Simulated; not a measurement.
A crystal relaxed with r2SCAN in a PAW code has space group P-4m2 (No. 115) and a = 4.161 Å, c = 5.889 Å.

| atom | site | x | y | z |
| --- | --- | --- | --- | --- |
| Al | 1a | 0.0000 | 0.0000 | 0.0000 |
| Xx | 2g | 0.0000 | 0.5000 | 0.2285 |
| In | 1c | 0.5000 | 0.5000 | 0.5000 |

With r2SCAN the gap is 1.20 eV and direct, at Γ. With HSE06 the gap is 1.49 eV and direct, at Γ. Meshes: r2SCAN 6×6×4, HSE06 4×4×4. r2SCAN's ε∞ is 9.9 in all directions.

**Question.** Which element is Xx?
A. Bi
B. Sb
C. As
D. N

**Answer.** C. Xx is As: an ordered 4-atom cell of AlInAs2 on the zincblende lattice (P-4m2). Al is surrounded by 4 As at 2.48 Å; As is surrounded by 2 Al at 2.48 Å and 2 In at 2.62 Å; In is surrounded by 4 As at 2.62 Å.

(Calculated; spin-unpolarised; the phase may be known or hypothetical.)

No spin-orbit coupling is included; it can move band edges with weight on the heavy atoms by tenths of an eV.

The meshes of the hybrids are coarse, so their gaps aren't converged to the digits shown.

Cost: 7 timed runs behind this (inputs of 4 atoms) took 10 s to 3.5 min of wall time each (median 43 s), on 2 threads of Arm Neoverse V1. Among them: r2SCAN single point, 15 s; r2SCAN relaxation, 43 s; HSE06 single point, 2 min. Each time covers all that its run computed. The hosts were shared, and the program was a development build.
